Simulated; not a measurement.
The elements of this relaxed trial crystal are hidden behind letters.

```
lattice vectors (Å)
   3.0774    0.0000    0.0000
  -1.5387    2.6651    0.0000
   0.0000    0.0000   10.1026
fractional positions
X 0.0000 0.0000 0.0000
X 0.3333 0.6667 0.7559
X 0.6667 0.3333 0.2441
X 0.0000 0.0000 0.5000
Z 0.3333 0.6667 0.1205
Z 0.6667 0.3333 0.8795
```

All numbers below come from DFT PBE, scalar-relativistic, plane waves, PAW. Cutoff 420 eV, Γ-centred 12×12×4 mesh (6-atom cell), Gaussian smearing of 0.10 eV, no spin polarisation.

```
Space group                                : P-3m1 (No. 164)
Conventional cell                          : a = 3.077 Å, c = 10.103 Å
Volume per atom                            : 13.81 Å³
Density                                    : 2.59 g/cm³
Formation energy                           : −1.65 eV/atom
Gap on the 12×12×4 mesh of the 6-atom cell : 0 eV (a metal)
```

Energies are uncorrected and count from the elements' standard states at the same level.

**Question.** X is an s-block element of period 3 and Z is a p-block element of period 2. Which elements are they?

**Answer.** X = Mg, Z = O, so the formula is Mg2O. Density times volume gives a mean mass of 2.59 × 13.81/1.6605 = 21.5 u per atom, and this set has 21.5 u. Among the elements that the hints allow, noble gases aside, only these give it. Around Mg on a site of symmetry -3m lie 6 O at 2.15 Å and 12 Mg at 3.04–3.08 Å; Mg on a site of symmetry 3m has 3 O at 2.17 Å and 12 Mg at 3.04–3.14 Å; O has 6 Mg at 2.15–2.17 Å; 1 more site not described.

A later test with randomly moved atoms came back to the same energy, though modes that don't fit the test's cell weren't probed.

Wall time of the runs with 6 atoms in the input, where recorded: PBE single point (2 runs), 18 s each; PBE cell relaxation (2 runs), 25 to 88 s each. They ran on one thread of Intel Xeon at 2.5 GHz (Skylake/Cascade Lake). Launch command: `dft run input.yaml --threads 1 --pin off --max-ram 2560MiB --backend cpu --events-out ev --progress --plain --runs-dir out`. Each time covers all that its run computed. The hosts were shared with other jobs. The program was a development build.
